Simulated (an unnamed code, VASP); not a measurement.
**Ga12N11 (V_N) in two plane-wave programs**

One calculation is typed for both programs; each brings its own data sets. How far apart do they land? The cell is taken from a series of runs on this material, whose earlier steps may have relaxed, scaled, displaced or heated it; both programs get it as it stands.

Program: the unnamed code. Level of theory: plane waves, with VASP 6.6.1 beside it; r2SCAN. Results are calculated unless marked as measured.

### Step 1. Set-up

The cell holds 23 atoms: 12 Ga and 11 N. Cell: a = 6.361 Å, b = 6.361 Å, c = 9.542 Å, α = 60.0°, β = 60.0°, γ = 60.0°. It derives from GaN (GaN (F-43m)). Nearest the centre at fractional (0.625, 0.625, 0.417): Ga5 at 1.80 Å, Ga8 at 1.81 Å, Ga12 at 1.83 Å, Ga11 at 1.87 Å, N16 at 3.16 Å, N18 at 3.16 Å, N21 at 3.16 Å, N17 at 3.17 Å. The cell carries charge −1.

Coordinates:

```xyz
23
Lattice="0.0000 4.4982 4.4982 4.4982 0.0000 4.4982 6.7473 6.7473 0.0000" Properties=species:S:1:pos:R:3 pbc="T T T"
Ga    4.5078    4.4986    8.9827
Ga    6.7512    6.7416    8.9788
Ga    4.5032    4.4985    0.0098
Ga    8.9978   11.2392    6.7502
Ga    4.5886    6.6743    6.6468
Ga    6.7537    4.5025    2.2724
Ga    6.7482    8.9903    2.2511
Ga    6.6810    4.5742    6.6514
Ga    4.5088    6.7453    2.2723
Ga    2.2630    2.2521    4.4706
Ga    4.5355    4.5265    4.5736
Ga    6.7097    6.7099    4.6321
N     1.1269    1.1191    1.1231
N     3.3753    3.3666    1.1163
N     5.6366    5.6293    1.1284
N     3.3881    1.1216    3.3552
N     5.6196    3.3631    3.3644
N     7.8727    5.6368    3.3983
N     1.1300    3.3750    3.3585
N     3.3716    5.6098    3.3641
N     5.6403    7.8698    3.3949
N     3.3477    3.3406    5.6267
N     7.9200    7.9120    5.6465
```

### Step 2. The unnamed code: single point, r2SCAN

The unnamed code runs on its PAW soft_1 files.

With cell and atoms fixed, the geometry can't cause a difference; cores, projectors, grids and the points listed under the comparison can.

Contents of input.yaml:

```yaml
crystal:
  checkpoint: "../qm1_M2.relax.run"
  host: checkpoint
total_charge: -1
basis:
  ecutwfc: 500
  xc_grid: 2
hamiltonian:
  xc: r2scan
  pseudopotentials: { kind: paw, paw: { folder: soft_1 } }
kpoints:
  mp_grid: { grid: [2, 2, 2], shift: [0.5, 0.5, 0.5] }
magnetization:
  spin_polarized: true
  initial_magnetization: 2
  spin_locking: { lock_magnetization: hard }
scf:
  occupations: { method: fixed }
  max_iter: 100
output:
  forces: true
  eigenvalues: true
  charged_corrections:
    epsilon: 6.0
    static_epsilon: 10.56
    defect_position: [0.625, 0.625, 0.416667]
  eigenstates: { localisation: true }
  populations: true
  efg: {}
  band_densities: [{ bands: [v1, v1] }, { bands: [c1, c1] }]
  write_density: true
  write_potential: true
  volumetric_format: npy
  elf: true
checkpoint:
  read: "../qm1_M2.relax.run"
  write: "../qm1_M2.point.run"
  compress: false
  write_wavefunctions: false
  write_every: 100000
```

Started as:

```bash
$ dft run input.yaml --threads 4 --pin off --max-ram 7536MiB --backend cpu --events-out ev --progress --plain --runs-dir out
```

Numbers of over 12 decimals in the logs are rounded to 6 here.

The log of the run:

```text
Warning: This run holds its total moment fixed (magnetization.spin_locking.lock_magnetization: hard) and mixes its density by anderson or broyden (scf.mixing.algorithm, typed or taken by auto). Slabs with a fixed moment have converged under broyden above another state at the same moment, at the default mixing steps and at smaller ones, and under scf.lower_state_search: standard, light or off a state that such a mixer [...]
crystal.checkpoint: the structure is that of <dir>, a `relax` run, at its step 6: its result, under r2scan at a charge of -1 e; 23 atoms read, 0 with a starting moment; crystal.structure_sha256 for this input is
Engine: dft, aarch64-unknown-linux-gnu
Pseudopotentials: kind: paw
Pseudopotential: Ga, paw, valence charge 13, recommended cutoff 500 eV (meta_gga), soft_1/Ga.paw
Pseudopotential: N, paw, valence charge 5, recommended cutoff 500 eV (meta_gga), soft_1/N.paw
Functional definition: r2SCAN
  parameter k0 = 0.174
  parameter k1 = 0.065
  parameter a1 = 4.9479
  exchange = r2scan_x(k0 = k0, k1 = k1, a1 = a1)
  correlation = r2scan_c
Crystal: 23 atoms, lattice volume = 273.046 Å³
Basis set: ecut = 500 eV, 6939 PW (Γ), exchange–correlation on 96×96×144 points (8 copies of the dense FFT grid, shifted against one another)
Bands: 130, of which v1, the nominal top of the filled ones, is band 106 counted from 1 (105 counted from 0)
Symmetry: 1 space group operations
Space group: P1 (ITA 1), of the structure as read, at distance tolerance 6.5e-5 Å
Magnetic group: BNS 1.1 (UNI 1), of the structure as read, at distance tolerance 6.5e-5 Å
k-points: 4 of 8 (time reversal used)
Non-local potential: Ga, projectors of the file, l = 0: 2, l = 1: 2, l = 2: 3, l = 3: 1
Non-local potential: N, projectors of the file, l = 0: 2, l = 1: 2, l = 2: 1
PAW form: soft (Blöchl's): semilocal exchange-correlation on the pseudo side does not see the compensation charge
PAW frozen core: Ga, regenerated for the run's functional (the file was generated under x = pbe(κ = 0.804, μ = 0.219515), c = pbe(β = 0.066725))
PAW frozen core: N, regenerated for the run's functional (the file was generated under x = pbe(κ = 0.804, μ = 0.219515), c = pbe(β = 0.066725))
PAW one-centre angular grid: Ga, 590 points (default); XC on 160 Gauss nodes
PAW one-centre angular grid: N, 302 points (default); XC on 160 Gauss nodes
Initial density: read from a saved state, or passed on in memory by an earlier SCF of this step, an earlier step, the calling program or the single point that the run made first
Stability of the state it starts from, as read at its close in the collinear treatment: not read, because the mixer in use, unlike msr1, does not test its closes by its own steps (another_mixer); its run was given moments
Starting moments: Σ|m| = 2 μB on 23 of 23 sites; this step starts from the density that it was given
Initial wavefunctions: those read from a saved state, or passed on in memory by an earlier step or the calling program
Functional: x = r2scan, c = r2scan; τ floored in thin density (d = 2e-4 eV/Å³)
SCF iter   1: F=—  HF=-49715.728980 eV  |F-HF|=—  |Δ(HF+E_count)|=         —  Δρ=5.65e-7 (↑5.65e-7 ↓5.19e-7)  dr2=2.84e-9  dr2_τ=1.40e-11  dr2_m=1.43e-11  M=2.000 μB ∫|m|=2.164 μB  β_m=1.20  ethr=4.24e-12  ⟨swp⟩=3.5  Hψ=2628  notcnv=0
preconditioner: auto → Resta (q_TF=auto, 2.616 Å⁻¹)  ε∞=4.6  [insulator: Δε(μ)=0.276 eV  Ē_g=17.323 eV  n_scr=84 (ndim 8)  ℏωp=32.7 eV  f_vac=0.001  ε∞_Penn≈4.6]
spin=Collinear: Resta preconditioning applied to the charge; magnetization (m = ρ↑ − ρ↓) channel mixes plain (no charge-response kernel on spin).
SCF iter   2: F=-49715.728980 eV  HF=-49715.728980 eV  |F-HF|=1.99e-9  |Δ(HF+E_count)|=   1.94e-9  Δρ=4.08e-7 (↑4.08e-7 ↓3.97e-7)  dr2=1.64e-9  dr2_τ=7.01e-12  dr2_m=1.44e-12  M=2.000 μB ∫|m|=2.164 μB  ethr=1.34e-12  ⟨swp⟩=5.2  Hψ=4108  notcnv=0
SCF 1 converged in 2 iterations: F = -49715.728980 eV  dr2 = 1.64e-9
  greatest PAW one-centre occupation: 0.994 electrons in one spin orbital (limit 2), on the Ga atom at site 18 (counted from 0), in its partial waves of l = 2
this state was not tested for a lower state beside it, because the mixer in use, unlike msr1, does not test its closes by its own steps (another_mixer; see scf.mixing.algorithm and scf.lower_state_search)
SCF converged after 2 iterations
Magnetization: 2.0000 μB (107.0000 up, 105.0000 down)
Absolute magnetization: 2.1168 μB (∫|ρ↑−ρ↓|, with the PAW one-centre terms)
[...]
atom  14  N  V_zz =    -0.656908   η = 0.8032   by run symmetry: allowed
            electrostatic potential = -517.561730 V   contact ρ = 1412.945139 e/Å³   contact ρ_s (e/Å³): all electrons +0.662032, valence +0.685146
  atom  15  Ga V_zz =    +3.974653   η = 0.2822   by run symmetry: allowed
            electrostatic potential = -4134.771715 V   contact ρ = 191357.091959 e/Å³   contact ρ_s (e/Å³): all electrons +8.913111, valence +8.739476
  atom  16  N  V_zz =    +0.987328   η = 0.7105   by run symmetry: allowed
            electrostatic potential = -517.763538 V   contact ρ = 1413.534009 e/Å³   contact ρ_s (e/Å³): all electrons +1.450553, valence +1.523081
  atom  17  Ga V_zz =    -1.216599   η = 0.3014   by run symmetry: allowed
            electrostatic potential = -4134.842502 V   contact ρ = 191346.250797 e/Å³   contact ρ_s (e/Å³): all electrons -0.151870, valence -0.148001
  atom  18  N  V_zz =    -0.578425   η = 0.8597   by run symmetry: allowed
            electrostatic potential = -517.618204 V   contact ρ = 1413.043553 e/Å³   contact ρ_s (e/Å³): all electrons +0.700710, valence +0.724796
  atom  19  Ga V_zz =    -1.229964   η = 0.5449   by run symmetry: allowed
            electrostatic potential = -4134.910753 V   contact ρ = 191347.210267 e/Å³   contact ρ_s (e/Å³): all electrons +1.555754, valence +1.522400
  atom  20  N  V_zz =    -0.747722   η = 0.1947   by run symmetry: allowed
            electrostatic potential = -517.734515 V   contact ρ = 1412.935350 e/Å³   contact ρ_s (e/Å³): all electrons +0.999069, valence +1.081277
  atom  21  Ga V_zz =    -2.056420   η = 0.7698   by run symmetry: allowed
            electrostatic potential = -4135.016592 V   contact ρ = 191362.002839 e/Å³   contact ρ_s (e/Å³): all electrons +14.368300, valence +14.090304
  atom  22  Ga V_zz =    -2.035303   η = 0.7861   by run symmetry: allowed
            electrostatic potential = -4134.903614 V   contact ρ = 191360.838570 e/Å³   contact ρ_s (e/Å³): all electrons +12.688423, valence +12.445148
  atom  23  N  V_zz =    -0.432867   η = 0.2484   by run symmetry: allowed
            electrostatic potential = -517.768264 V   contact ρ = 1413.017914 e/Å³   contact ρ_s (e/Å³): all electrons +1.003406, valence +1.088713
--- Charged-cell corrections in eV (Makov–Payne, q = -1.000 e, ε = 6.000 of the electrons, 10.560 with the ions) ---
  F (periodic)     = -49715.728980  (uncorrected; the corrections below are reported, never added to it)
  E_corr1          = +0.515537  (monopole, q²α_M/2εL)
  F Makov-Payne    = n/a  (the rows are of the electrons' constant alone; dft place-levels tells what screens the charge)
  no potential alignment in this run, which stands beside a crystal: run the host's input off dft write-host-input, and read the two finished runs by dft place-levels (neither reads a slab, a wire or a sheet, whose cell leaves a vacuum)
--- Band table (eV; the first three rows and the last of 8) ---
  k-point 0 ↑: bands = [... 102 lower, 8.2517, 8.6520, 8.7048, 11.6958, 11.8921, 12.5409, 13.0035, 13.4948, ... 20 higher]
  k-point 1 ↑: bands = [... 102 lower, 8.3367, 8.3390, 8.7324, 11.3211, 11.8326, 12.6913, 13.5009, 13.5969, ... 20 higher]
  k-point 2 ↑: bands = [... 102 lower, 8.1362, 8.3628, 8.6042, 11.0055, 11.5243, 12.1701, 14.1484, 14.4374, ... 20 higher]
  k-point 3 ↓: bands = [... 102 lower, 8.2520, 8.4601, 8.9262, 11.8273, 12.5521, 12.8051, 14.2941, 14.6393, ... 20 higher]
--- Löwdin populations: 23 sites ---
  site symbol       q [e]    m [muB]
     0     Ga     12.1986     0.0043
     1      N      5.8273     0.0118
     2     Ga     12.2059     0.0092
     3      N      5.7951     0.0139
     4     Ga     12.2009     0.0071
     5      N      5.8270     0.0121
     6     Ga     12.2012     0.0083
     7      N      5.8158     0.0457
     8     Ga     12.4906     0.2647
     9      N      5.8056     0.1174
    10     Ga     12.2020     0.0014
    11      N      5.8125     0.0448
    12     Ga     12.2010     0.0084
    13      N      5.8163     0.0476
    14     Ga     12.4917     0.2712
    15      N      5.8059     0.1186
    16     Ga     12.2018     0.0014
    17      N      5.8131     0.0473
    18     Ga     12.2060     0.0327
    19      N      5.8208     0.1009
    20     Ga     12.5355     0.3685
    21     Ga     12.5213     0.3174
    22      N      5.8214     0.1049
  spilling = 0.001805 (of n_electrons = 212.000000)
--- Band densities, each state counted as filled ---
  window                                       electrons  max residual (eV)  cut levels
  bands: [v1, v1]                    1.000000 + 1.000000             2.2e-5           0
  bands: [c1, c1]                    1.000000 + 1.000000             2.2e-5           0
```

It took 17 s on 4 threads of Arm Neoverse V2, shared host; peak memory 1.3 GiB.

(Part 1 of 2 ends here.)

[Lines on the potential files, build, host, timing and source positions are cut from VASP's logs without a mark.]

[Logs are printed without paths, hosts, clocks, repeated set-up lines and the standing remarks that a program may print on its own settings, such as how far it seeks lower states.]

[Hosts, paths, dates, database ids (printed as entryN), source tags and the programs' standing remarks are cut or masked in the printed files.]

[VASP runs that did not converge can be left out without a line of their own.]
